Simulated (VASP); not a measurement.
Ca2Ge: single point with PBE

The system is Ca2Ge, a sheet with vacuum.

```
Ca Ge
1.0
     5.33592    0.00000    0.00000
    -2.66796    4.62105    0.00000
     0.00000    0.00000   23.80000
Ca Ge
2 1
Direct
  0.33333 0.66667 0.29412
  0.66667 0.33333 0.29412
  0.00000 0.00000 0.29412
```

The cell was built by a generator and needn't be a form met in nature.

```
Program                : VASP 6.6.1
Task                   : single point
Functional             : PBE
Potentials or basis    : VASP PAW PBE potentials, release 64 (Ca_sv, Ge_d)
Cutoff                 : 520 eV
k mesh                 : 6 × 6 × 1
Occupations            : gaussian, width 0.02 eV
Spin                   : no spin polarisation
Dipole correction      : yes
Further INCAR settings : ALGO = Normal; EDIFF = 1e-07; NBANDS = 24
```

| Quantity | Value |
| --- | --- |
| Band gap on the k mesh | 0.92 eV, direct |

Levels at points of the mesh, in eV from the valence-band top:
```tsv
k point	band 14	band 15	band 16	band 17	band 18	band 19	band 20	band 21
(0.00, 0.00, 0.00)	-7.00	-0.70	-0.70	-0.15	0.96	2.24	2.24	2.48
(0.50, 0.00, 0.00)	-6.59	-1.87	-0.22	0.00	0.92	1.73	2.01	2.19
```

Wall time 2.4 min on 1 thread of Intel(R) Xeon(R) Platinum 8488C (Sapphire Rapids), on a shared host, peak memory 0.62 GiB.

As with any semilocal functional, this PBE gap is likely too small.
